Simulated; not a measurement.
All numbers below come from an electronic-structure code, DFT PBE, scalar-relativistic, plane waves, PAW. All cells share a 420 eV cutoff and Γ-centred k meshes spaced at most about 0.3 Å⁻¹ (about 0.25 or finer for metals, 2π included). No spin polarisation.

These are static total energies at zero pressure.

Question: Order these relaxed structures of AlB2Sb3 by energy, lowest first, with the energy over the lowest of them.
1.

```
CELL_PARAMETERS angstrom
3.90025 0.00000 0.00000
-1.95012 3.37771 0.00000
0.00000 0.00000 19.93031
ATOMIC_POSITIONS crystal
Al 0.66667 0.33333 0.83633
Al 0.33333 0.66667 0.33633
B 0.66667 0.33333 0.15993
B 0.66667 0.33333 0.50806
B 0.33333 0.66667 0.00805
B 0.33333 0.66667 0.65993
Sb 0.66667 0.33333 0.27539
Sb 0.66667 0.33333 0.62397
Sb 0.66667 0.33333 0.97142
Sb 0.33333 0.66667 0.12397
Sb 0.33333 0.66667 0.47142
Sb 0.33333 0.66667 0.77539
```

2.

```
CELL_PARAMETERS angstrom
6.55671 0.00000 0.00000
-3.27835 5.67828 0.00000
0.00000 0.00000 3.28106
ATOMIC_POSITIONS crystal
Al 0.00000 0.00000 0.00000
B 0.33333 0.66667 0.50000
B 0.66667 0.33333 0.50000
Sb 0.50000 0.00000 0.00000
Sb 0.00000 0.50000 0.00000
Sb 0.50000 0.50000 0.00000
```

Answer: 1 (0 meV/atom), 2 (586 meV/atom). Forms: cell 1 P6_3mc; cell 2 P6/mmm. Counting Sb atoms around Al and B (those within 1.25 times the shortest such distance or 1.15 times the sum of covalent radii, 1.27 where that leaves under three; the shortest distance is added where it exceeds 1.18 times the sum of covalent radii): cell 1 has Al 4, B 4; cell 2 has Al 6 from 3.3 Å, B 6. Both come from invented guesses. The lowest form computed isn't among them: it has Al and B ordered on wurtzite sites, space group Cmc2_1 (No. 36), 21.7 Å³/atom and lies 84 meV/atom below the best shown. Even the lowest of the cells shown lies +0.37 eV/atom against the elements.

These runs have no spin–orbit coupling, which can matter for Sb. Cells relaxed within their symmetry can be saddle points. Some types were kept out of the candidates beforehand, so the set may lack a known form.
